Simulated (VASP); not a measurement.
SnS, 2 atoms in the cell. Symmetry: Amm2, No. 38, orthorhombic system. The conventional cell has a = 3.799 Å, b = 3.797 Å, c = 7.020 Å, α = 90.00°, β = 90.00°, γ = 90.00°. Sn (site symmetry mm2) is surrounded by 1 S at 1.92 Å. S (site symmetry mm2) is surrounded by 1 Sn at 1.92 Å. The cell was built by a generator and needn't be a form met in nature.

- Program: VASP 6.6.1
- Task: electric field gradients
- Functional: LDA
- Potentials or basis: VASP PAW LDA potentials, release 64 (Sn_d, S)
- Cutoff: 520 eV
- k mesh: 7 × 8 × 8
- Occupations: gaussian, width 0.02 eV
- Spin: no spin polarisation
- Further INCAR settings: ALGO = Normal; EDIFF = 1e-08

Potentials or basis: VASP PAW LDA potentials, release 64 (Sn_d, S).

Run with:

```sh
$ cat potpaw_LDA.64/Sn_d/POTCAR potpaw_LDA.64/S/POTCAR > POTCAR
$ mpirun -np 1 vasp_std > vasp.out
```

Hardware: 1 thread of Intel(R) Xeon(R) Platinum 8375C CPU @ 2.90GHz (Ice Lake), on a shared host.

Problem. Estimate the wall time of this run.

Solution. Wall time 65 s on 1 thread of Intel(R) Xeon(R) Platinum 8375C CPU @ 2.90GHz (Ice Lake), on a shared host, peak memory 0.19 GiB. Counts: scf iterations 15, k points 84.
